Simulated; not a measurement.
Free-standing sheet of LuTeCl:

```xyz
3
Lattice="3.9493 0.0000 0.0000 -1.9747 3.4202 0.0000 0.0000 0.0000 32.0000" Properties=species:S:1:pos:R:3 pbc="T T F"
Lu    0.0000    0.0000   15.9662
Te    0.0000    2.2801   17.7774
Cl    0.0000    2.2801   14.2565
```

All numbers below come from DFT PBE+D3(BJ), scalar-relativistic, plane waves, PAW. Cutoff 420 eV; k points 9×9×1 on the computed 3-atom cell (Γ-centred); Gaussian smearing, width 0.02 eV; no spin polarisation. No periodic images along c.

Without a field its gap is 1.04 eV.

Task: An external electric field is applied along +c with the atoms held. How do the gap, the energy and the largest force respond?

Result: 
```json
{"field (V/Å)": "-0.20", "gap": "1.05 eV", "ΔE (meV/cell)": "-18.4", "largest force (eV/Å)": "0.084"}
{"field (V/Å)": "+0.10", "gap": "1.03 eV", "ΔE (meV/cell)": "3.3", "largest force (eV/Å)": "0.045"}
{"field (V/Å)": "+0.20", "gap": "1.03 eV", "ΔE (meV/cell)": "2.8", "largest force (eV/Å)": "0.087"}
{"field (V/Å)": "+0.35", "gap": "1.02 eV", "ΔE (meV/cell)": "-5.3", "largest force (eV/Å)": "0.150"}
```

All gaps are read on the mesh alone; along a band path they come out up to 0.01 eV smaller.

Spin-orbit coupling is left out, which matters for the bands of heavy elements. The sheet is a generated trial structure of the 1H type, which may not exist. An odd k mesh misses the midpoints of the zone's edges, so a slab's gap and band edges read on it can be off.

The energies follow ΔE = −p·F − ½·α·F² with |p| = 0.053 e·Å and α = 0.390 e·Å²/V a cell (5.6 Å³ as a polarisability volume), for clamped atoms.

Wall times with 3 atoms in the input: PBE+D3(BJ) single point (4 runs), 17 to 20 s each; PBE+D3(BJ) cell relaxation, 40 s. They ran on 2 threads of Arm Neoverse V1. Launch command: `dft run input.yaml --threads 2 --pin off --max-ram 4096MiB --backend cpu --events-out ev --progress --plain --runs-dir out`. This isn't a like-for-like benchmark. The hosts were shared with other jobs. The program was a development build.
